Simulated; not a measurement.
input.yaml

```yaml
crystal:
  lattice:
    - [2.6112151513, 0.0, 0.0]
    - [0.0, 2.6112151513, 0.0]
    - [0.0, 0.0, 3.5271831417]
  atoms:
    - { symbol: Mn, position: [0.0, 1.0, 0.0], spin: 2.144 }
    - { symbol: Mn, position: [0.5, 0.5, 0.5], spin: -2.144 }
hamiltonian:
  xc: rpbe
  pseudopotentials:
    kind: paw
    paw:
      Mn: "pseudopotentials/Mn.paw"
basis:
  ecutwfc: 420
  fft_grid_basis: typed
kpoints:
  mp_grid: { grid: [20, 20, 15], shift: [0, 0, 0] }
magnetization:
  spin_polarized: true
scf:
  occupations: { method: fermi_dirac, width: 0.05 }
```

and its output:

```
Engine: dft, x86_64-unknown-linux-gnu
Pseudopotentials: kind: paw
Pseudopotential: Mn, paw, valence charge 15, recommended cutoff 420 eV (normal) 
Functional definition: RPBE
  parameter kappa = 0.804
  parameter beta = 0.06672455060314922
  exchange = rpbe_x(kappa = kappa, mu = beta*pi^2/3)
  correlation = pbe_c(beta = beta)
Crystal: 2 atoms, lattice volume = 24.050 Å³
Basis set: ecut = 420 eV, 487 PW (Γ)
Bands: 22, of which v1, the nominal top of the filled ones, is band 15 counted from 1 (14 counted from 0)
Symmetry: 16 space group operations
Space group: P4/mmm (ITA 123), of the structure as read, at distance tolerance 2.9e-5 Å
Magnetic group: BNS 123.350 (UNI 1010), of the structure as read, at distance tolerance 2.9e-5 Å
k-points: 528 of 6000
Non-local potential: Mn, projectors of the file, l = 0: 3, l = 1: 2, l = 2: 3, l = 3: 1
PAW form: soft (Blöchl's): semilocal exchange-correlation on the pseudo side does not see the compensation charge
PAW frozen core: Mn, regenerated for the run's functional, and the local potential with it (the file was generated under x = pbe(κ = 0.804, μ = 0.2195149727645171), c = pbe(β = 0.06672455060314922))
PAW one-centre angular grid: Mn, 590 points (default); XC on 64 Gauss nodes
Initial density: superposition of atomic densities (chi_scale 0.1, normalization cell)
Starting moments: Σ|m| = 4.288 μB on 2 of 2 sites
Starting magnetic order: antiferromagnet; a translation exchanges its spin sublattices: spin-degenerate at every k-point
Initial wavefunctions: pseudopotential atomic-orbital guess
Functional: x = rpbe, c = pbe(β = 0.06672455060314922)
SCF iter   1: F=—  HF=-7808.153841 eV  |F-HF|=—  |Δ(HF+E_count)|=         —  Δρ=1.06e-1 (↑1.06e-1 ↓1.06e-1)  dr2=4.22e0  dr2_m=1.18e0  M=0.000 μB ∫|m|=2.758 μB  β_m=0.30  ethr=3.10e-3  ⟨swp⟩=3.5  Hψ=41505  notcnv=0
Mixer restart at iter 1: flushing history
SCF iter   2: F=—  HF=-7806.068787 eV  |F-HF|=—  |Δ(HF+E_count)|=    2.09e0  Δρ=2.96e-2 (↑2.96e-2 ↓2.96e-2)  dr2=4.40e-1  dr2_m=7.28e-2  M=0.000 μB ∫|m|=3.904 μB  β_m=0.32  ethr=3.10e-3  ⟨swp⟩=3.2  Hψ=25070  notcnv=0  defer=613
SCF iter   3: F=—  HF=-7806.216230 eV  |F-HF|=—  |Δ(HF+E_count)|=   1.47e-1  Δρ=3.98e-2 (↑3.98e-2 ↓3.98e-2)  dr2=4.50e-2  dr2_m=3.16e-1  M=0.000 μB ∫|m|=4.388 μB  β_m=0.55  ethr=1.47e-3  ⟨swp⟩=2.0  Hψ=17410  notcnv=0  defer=614
SCF iter   4: F=—  HF=-7806.776198 eV  |F-HF|=—  |Δ(HF+E_count)|=   5.60e-1  Δρ=2.05e-2 (↑2.05e-2 ↓2.05e-2)  dr2=3.61e-2  dr2_m=8.09e-2  M=0.000 μB ∫|m|=4.486 μB  β_m=0.78  ethr=1.50e-4  ⟨swp⟩=3.0  Hψ=27166  notcnv=0  defer=598
SCF iter   5: F=—  HF=-7806.912655 eV  |F-HF|=—  |Δ(HF+E_count)|=   1.36e-1  Δρ=1.45e-2 (↑1.45e-2 ↓1.45e-2)  dr2=4.27e-2  dr2_m=3.30e-2  M=0.000 μB ∫|m|=4.543 μB  β_m=0.89  ethr=1.20e-4  ⟨swp⟩=2.7  Hψ=17850  notcnv=0  defer=566
SCF iter   6: F=—  HF=-7806.922523 eV  |F-HF|=—  |Δ(HF+E_count)|=   9.87e-3  Δρ=1.66e-3 (↑1.66e-3 ↓1.66e-3)  dr2=3.40e-4  dr2_m=4.61e-4  M=0.000 μB ∫|m|=4.472 μB  β_m=0.94  ethr=1.20e-4  ⟨swp⟩=3.4  Hψ=22770  notcnv=0  defer=562
SCF iter   7: F=—  HF=-7806.922445 eV  |F-HF|=—  |Δ(HF+E_count)|=   7.73e-5  Δρ=6.14e-4 (↑6.14e-4 ↓6.14e-4)  dr2=7.82e-5  dr2_m=5.45e-5  M=0.000 μB ∫|m|=4.486 μB  β_m=0.97  ethr=1.13e-6  ⟨swp⟩=1.7  Hψ=15384  notcnv=0  defer=549
SCF iter   8: F=—  HF=-7806.922470 eV  |F-HF|=—  |Δ(HF+E_count)|=   2.51e-5  Δρ=2.30e-4 (↑2.30e-4 ↓2.30e-4)  dr2=2.49e-5  dr2_m=3.27e-6  M=0.000 μB ∫|m|=4.492 μB  β_m=0.99  ethr=2.61e-7  ⟨swp⟩=2.4  Hψ=15117  notcnv=0  defer=549
SCF iter   9: F=—  HF=-7806.922474 eV  |F-HF|=—  |Δ(HF+E_count)|=   3.74e-6  Δρ=9.02e-5 (↑9.02e-5 ↓9.02e-5)  dr2=7.14e-7  dr2_m=1.50e-6  M=0.000 μB ∫|m|=4.495 μB  β_m=0.99  ethr=8.30e-8  ⟨swp⟩=2.0  Hψ=14679  notcnv=0  defer=548
SCF iter  10: F=—  HF=-7806.922474 eV  |F-HF|=—  |Δ(HF+E_count)|=   5.76e-9  Δρ=2.25e-5 (↑2.25e-5 ↓2.25e-5)  dr2=1.36e-7  dr2_m=6.85e-8  M=0.000 μB ∫|m|=4.497 μB  β_m=1.00  ethr=2.38e-9  ⟨swp⟩=2.4  Hψ=18823  notcnv=0  defer=548
SCF iter  11: F=—  HF=-7806.922474 eV  |F-HF|=—  |Δ(HF+E_count)|=   2.81e-9  Δρ=1.58e-6 (↑1.58e-6 ↓1.58e-6)  dr2=1.05e-9  dr2_m=1.57e-10  M=0.000 μB ∫|m|=4.496 μB  β_m=1.00  ethr=4.54e-10  ⟨swp⟩=2.2  Hψ=15752  notcnv=0  defer=548
SCF iter  12: F=-7806.922474 eV  HF=-7806.922474 eV  |F-HF|=5.73e-11  |Δ(HF+E_count)|=  3.36e-10  Δρ=4.34e-7 (↑4.34e-7 ↓4.34e-7)  dr2=7.86e-11  dr2_m=1.12e-11  M=0.000 μB ∫|m|=4.496 μB  ethr=3.49e-12  ⟨swp⟩=1.3  Hψ=31898  notcnv=0
SCF 1 converged in 12 iterations: F = -7806.922474 eV  dr2 = 7.86e-11
SCF converged after 12 iterations
Magnetization: 0.0000 μB (15.0000 up, 15.0000 down)
Absolute magnetization: 4.4965 μB (∫|ρ↑−ρ↓|, with the PAW one-centre terms)
Spin contamination: 1.6502 ħ² per cell (⟨S²⟩ above its minimum at these occupations)
Per-site moments (μB) at R_I (Å): [(2.1450909831053915, 1.05324728596606), (-2.1450909831053915, 1.05324728596606)]
Free energy (F): -7806.922474 eV
Harris-Foulkes:  -7806.922474 eV  (|F-HF|=5.73e-11)
Internal energy: -7806.901515 eV  (E = F + TS)
E sigma→0 (E₀):  -7806.911995 eV
Entropy (-TS):   -0.020959 eV (-10.479 meV/atom)
Fermi energy:    18.091441 eV
--- Per-component energies (eV) ---
  E_band       = -380.607580
  E_kinetic    = 609.683779
  E_local      = -3364.614672  (includes V_loc(G=0)·N_el)
  E_nonlocal   = 477.450574
  E_hartree    = 1390.175967
  E_xc         = -229.182100
  E_vxc        = -293.064886  (∫ρ·V_xc dr)
  E_paw        = -2605.845275  (= ΣΔE_a)
  E_vpaw       = -590.414911  (= ΣTr[D̂ρ^β])
  E_aug_tail   = -0.000018  (compensation charges beyond the density's cutoff)
  E_ewald      = -4084.470395
  E_core_change = -0.099375  (= ΣΔE_core)
  E_smearing   = -0.020959  (= −TS)
  E_closure    = 0.000000  (closes the sum)
  Σ components = -7806.922474   (vs F -7806.922474, Δ=0.00e0)
```

Cost: the run behind this (2 atoms in its input) took 8.9 s of wall time on 2 threads (processor not recorded). The program was a development build.
